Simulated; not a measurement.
All numbers below come from DFT PBE, scalar-relativistic, plane waves, PAW. All cells share a 420 eV cutoff and Γ-centred k meshes spaced at most about 0.3 Å⁻¹ (about 0.25 or finer for metals, 2π included). No spin polarisation.

All energies are static (0 K, no zero-point motion).

Problem. Order these relaxed structures of Si2Bi2S by energy, lowest first, with the energy over the lowest of them.
A.

Space group P-6m2 (No. 187). a = 4.941 Å, b = 4.941 Å, c = 7.841 Å, α = 90.00°, β = 90.00°, γ = 120.00°
```csv
atom,site,symmetry,x,y,z
Si,2g,3m.,0.0000,0.0000,0.8493
Bi,1c,-6m2,0.3333,0.6667,0.0000
Bi,1b,-6m2,0.0000,0.0000,0.5000
S,1e,-6m2,0.6667,0.3333,0.0000
```

B.

Space group P6/mmm (No. 191). a = 3.347 Å, b = 3.347 Å, c = 14.066 Å, α = 90.00°, β = 90.00°, γ = 120.00°
```
atom  site  symmetry       x       y       z
  Si    2e       6mm  0.0000  0.0000  0.3507
  Bi    2e       6mm  0.0000  0.0000  0.1117
   S    1b     6/mmm  0.0000  0.0000  0.5000
```

C.

Space group P-3m1 (No. 164). a = 4.227 Å, b = 4.227 Å, c = 10.173 Å, α = 90.00°, β = 90.00°, γ = 120.00°
| atom | site | symmetry | x | y | z |
| --- | --- | --- | --- | --- | --- |
| Si | 2c | 3m. | 0.0000 | 0.0000 | 0.2089 |
| Bi | 2d | 3m. | 0.3333 | 0.6667 | 0.6699 |
| S | 1a | -3m. | 0.0000 | 0.0000 | 0.0000 |

Solution. C (0 meV/atom), B (327 meV/atom), A (586 meV/atom). Counting S or Si atoms around Bi (for each partner element, those within 1.25 times its shortest distance or 1.15 times the sum of covalent radii, where it is the nearest in units of that sum or under 1.3; the shortest distance is added where it exceeds 1.18 times the sum of covalent radii; a slash parts the counts of unlike sites): C has Bi 3; B has Bi 1 from 3.4 Å; A has Bi 2/9. A holds Si–Si pairs (shortest 2.36 Å) (bonds between like non-metal atoms; other contacts aren't counted). All come from invented guesses. The lowest form computed isn't among them: it has space group P-3m1 (No. 164), 23.6 Å³/atom and lies 38 meV/atom below the best shown. Even the lowest of the cells shown lies +0.21 eV/atom against the elements.

Weakly bound directions are ill-defined at this level, which has no dispersion term (P-3m1), and this can change margins and order among such cells. These runs have no spin–orbit coupling, which can matter for Bi. Cells relaxed within their symmetry can be saddle points. Some structure types and database cells were kept out of the candidates from the start, so a known form may be missing.
